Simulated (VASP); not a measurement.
Here is a VASP 6.6.1 calculation.

File INCAR:

```
ALGO = Normal
EDIFF = 1E-6
ENCUT = 520
ISIF = 2
ISMEAR = 0
KPAR = 4
LASPH = True
LCHARG = False
LMIXTAU = True
LREAL = False
LWAVE = False
METAGGA = R2SCAN
NBANDS = 47
NELM = 150
PREC = Accurate
SIGMA = 0.03
```

Contents of KPOINTS:

```
k-points
0
Gamma
  6 6 6
```

Contents of POSCAR:

```
CdTeO3
1.0
    2.8270980000      1.6322260000      5.6100700000
   -2.8270980000      1.6322260000      5.6100700000
    0.0000000000     -3.2644510000      5.6100700000
Cd Te O
2 2 6
Direct
    0.5030200000      0.5030200000      0.5030200000
    0.0030200000      0.0030200000      0.0030200000
    0.7158450000      0.7158450000      0.7158450000
    0.2158450000      0.2158450000      0.2158450000
    0.4538210000      0.0658830000      0.7845200000
    0.0658830000      0.7845200000      0.4538210000
    0.7845200000      0.4538210000      0.0658830000
    0.5658830000      0.9538210000      0.2845200000
    0.9538210000      0.2845200000      0.5658830000
    0.2845200000      0.5658830000      0.9538210000
```

Potentials or basis: VASP PAW PBE potentials, release 64 (Cd, Te, O).

Run with:

```bash
$ cat potpaw_PBE.64/Cd/POTCAR potpaw_PBE.64/Te/POTCAR potpaw_PBE.64/O/POTCAR > POTCAR
$ mpirun -np 4 vasp_std > vasp.out
```

Question: What does it give for the pressure?

Answer: -4.6 GPa.

Question: Estimate the largest force.

Answer: 0.723 eV/Å.

Question: Estimate the band gap on the k mesh.

Answer: 1.51 eV, indirect (least direct gap 1.60 eV).

Forces on the atoms (eV/Å):
```
Cd   0.000  0.000  0.027
Cd   0.000  0.000  0.027
Te   0.000  0.000  0.723
Te   0.000  0.000  0.723
O    0.448  0.091 -0.250
O   -0.145 -0.433 -0.250
O   -0.303  0.343 -0.250
O   -0.448  0.091 -0.250
O    0.303  0.343 -0.250
O    0.145 -0.433 -0.250
```

Caveat: the PAW data sets were made with another functional, which shifts forces and pressure a little; spin-orbit coupling is left out, which moves the levels of the heavy elements. A k mesh can miss the band edges.

The r2SCAN single point behind this (10 atoms in its input) took 3.5 min of wall time on 4 MPI ranks of Intel Xeon 6975P-C (Granite Rapids). The host was shared, so the time is rough.
